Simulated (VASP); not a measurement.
# Al₂Au: phonons at the zone centre

Al₂Au, Fm-3m (no. 225), 3 atoms in the cell. LDA, zone-centre phonons; PAW potentials Au, Al (LDA set).

Geometry: relaxed with this functional.

## Input

INCAR:
```
SYSTEM = Al2Au
  PREC = Accurate
  ENCUT = 430
  EDIFF = 1E-8
  ISMEAR = 1
  SIGMA = 0.2
  LREAL = .FALSE.
  LASPH = .TRUE.
  ALGO = Normal
  NELM = 120
  LWAVE = .FALSE.
  LCHARG = .FALSE.
  GGA = CA
  IBRION = 6
  NFREE = 2
  POTIM = 0.015
  NSW = 1
  ISIF = 2
  KPAR = 4
```

KPOINTS:
```
Automatic mesh
0
Gamma
  14 14 14
  0 0 0
```

POSCAR:
```
Al2Au
1.0
    0.0000000000      2.9801154236      2.9801154236
    2.9801154236      0.0000000000      2.9801154236
    2.9801154236      2.9801154236      0.0000000000
Au Al
1 2
Direct
    0.0000000000      0.0000000000      0.0000000000
    0.7500000000      0.7500000000      0.7500000000
    0.2500000000      0.2500000000      0.2500000000
```

Commands:
```
cat potpaw_LDA.64/Au/POTCAR potpaw_LDA.64/Al/POTCAR > POTCAR
mpirun -np 4 vasp_std > vasp.out
```

## Result

- Highest optical mode (cm⁻¹): 264
- Lowest optical mode (cm⁻¹, negative if imaginary): 233

Optical modes at the zone centre:

| cm⁻¹ |
|---|
| 233.4 |
| 233.4 |
| 233.4 |
| 264.2 |
| 264.2 |
| 264.2 |

Limits: the cell was relaxed beforehand at a higher cutoff and on a dense mesh; whether these settings would do for relaxing it wasn't tried.

VASP 6.6.1 took 116 s on 4 cores (Intel Xeon Platinum 8488C (Sapphire Rapids)), a shared host.
